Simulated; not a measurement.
All numbers below come from DFT PBE, scalar-relativistic, plane waves, PAW. All cells share a 420 eV cutoff and Γ-centred k meshes spaced at most about 0.3 Å⁻¹ (2π included). No spin polarisation in the final relaxations.

All energies are static (0 K, no zero-point motion). All come from trial cells, and lower structures may exist.

Task: Which of these relaxed structures of Mg2ZnO3 is the lowest in energy?
A. Space group I4/mmm (No. 139), tetragonal, a = 3.030 Å, c = 12.826 Å. Mg is surrounded by 6 O at 2.12–2.14 Å; Zn has 6 O at 2.14–2.16 Å; around O on a site of symmetry 4mm lie 5 Mg at 2.13–2.14 Å and 1 Zn at 2.16 Å; O on a site of symmetry 4/mmm is surrounded by 2 Mg at 2.12 Å and 4 Zn at 2.14 Å.
B. Space group P3m1 (No. 156), trigonal, a = 3.266 Å, c = 7.962 Å. Around Mg on its first site lie 4 O at 1.99–2.00 Å; Mg on its second site is surrounded by 4 O at 1.99–2.00 Å; Zn has 4 O at 2.00–2.01 Å; O on its first site has 1 Mg at 1.99 Å and 3 Zn at 2.01 Å; 2 more sites not described.

Result: A. It has Mg and Zn ordered on rock salt sites, space group I4/mmm (No. 139); the next, B, with Mg and Zn ordered on zinc blende sites, space group P3m1 (No. 156), lies 15 meV/atom higher. Counting O atoms around Mg and Zn (those within 1.25 times the shortest such distance or 1.15 times the sum of covalent radii), the lowest has Mg 6, Zn 6 and the next has Mg 4, Zn 4.

With atoms moved at random, I4/mmm came back. Other cells relaxed within their symmetry can be saddle points. Some types were kept out of the candidates beforehand, so the set may lack a known form.

Run times: of two of the runs behind this (PBE cell relaxation; inputs of 6 atoms), the shorter took 18 s of wall time and the longer 47 s, on one thread of Intel Xeon 6975P-C (Granite Rapids). Launch command: `dft run input.yaml --threads 1 --pin off --max-ram 2560MiB --backend cpu --events-out ev --progress --plain --runs-dir out`. The hosts were shared, so the times are rough. The program was a development build.
